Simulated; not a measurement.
Here is an unrelaxed guess for Ti3N2O.

```cif
data_structure
_symmetry_space_group_name_H-M 'P-3m1'
_symmetry_Int_Tables_number 164
_cell_length_a 3.2441
_cell_length_b 3.2441
_cell_length_c 7.9465
_cell_angle_alpha 90.000
_cell_angle_beta 90.000
_cell_angle_gamma 120.000
_cell_volume 72.43
loop_
_atom_site_label
_atom_site_type_symbol
_atom_site_symmetry_multiplicity
_atom_site_Wyckoff_symbol
_atom_site_fract_x
_atom_site_fract_y
_atom_site_fract_z
_atom_site_occupancy
Ti1 Ti 2 d 0.66667 0.33333 0.83333 1
Ti2 Ti 1 b 0.00000 0.00000 0.50000 1
N1 N 2 d 0.33333 0.66667 0.66667 1
O1 O 1 a 0.00000 0.00000 0.00000 1
```

Computed with an electronic-structure code, DFT PBE, scalar-relativistic, plane waves, PAW. Plane waves to 420 eV, a k mesh through Γ of 6×6×2 on the computed 6-atom cell and Gaussian smearing (0.10 eV); collinear spin from starting moments 1.0 1.0 1.0 0.0 0.0 0.0 μB.

The zero of energy is the elements' standard structures at the same level (N₂, O₂ as molecules); no fitted shifts are applied.

Problem. How far from equilibrium is it?

Solution. The pressure is -35.7 GPa (the mean over three directions, positive in compression), the largest force is 1.51 eV/Å, and the energy is −1.59 eV/atom against the elements. The shortest distance is 2.29 Å.

Problem. Is it a good guess?

Solution. A rough one: relaxing gains about 0.36 eV/atom (the start's value is from the coarse mesh, so the gain is rough) in 19 ionic steps and ends at −1.95 eV/atom on the finer mesh. The symmetry stays P-3m1 (No. 164). The volume per atom shrinks by 19.5 %, from 12.1 to 9.7 Å³. The shortest distance goes from 2.29 Å (Ti–N and Ti–O) to 2.07 Å (Ti–N). Conventional cell: a = 3.004 Å, c = 7.455 Å. Ti on a site of symmetry 3m has 3 N at 2.07 Å and 3 O at 2.20 Å; around N lie 6 Ti at 2.07–2.13 Å; around O lie 6 Ti at 2.20 Å; 1 more site not described.

The last run used a 12×12×6 mesh (in the run's order of axes) for its 6-atom cell and Gaussian smearing of 0.10 eV. The relaxation can't lower the symmetry of the start, and the grade says only how near the guess is to its own end. A structure relaxed within its symmetry needn't be a true minimum.

Wall times with 6 atoms in the input, where recorded: PBE single point, 21 s; PBE cell relaxation (3 runs), 25 s to 2.6 min each. They ran on one thread of Intel Xeon at 2.5 GHz (Skylake/Cascade Lake). Launch command: `dft run input.yaml --threads 1 --pin off --max-ram 2560MiB --backend cpu --events-out ev --progress --plain --runs-dir out`. This isn't a like-for-like benchmark. The hosts were shared with other jobs. The program was a development build.
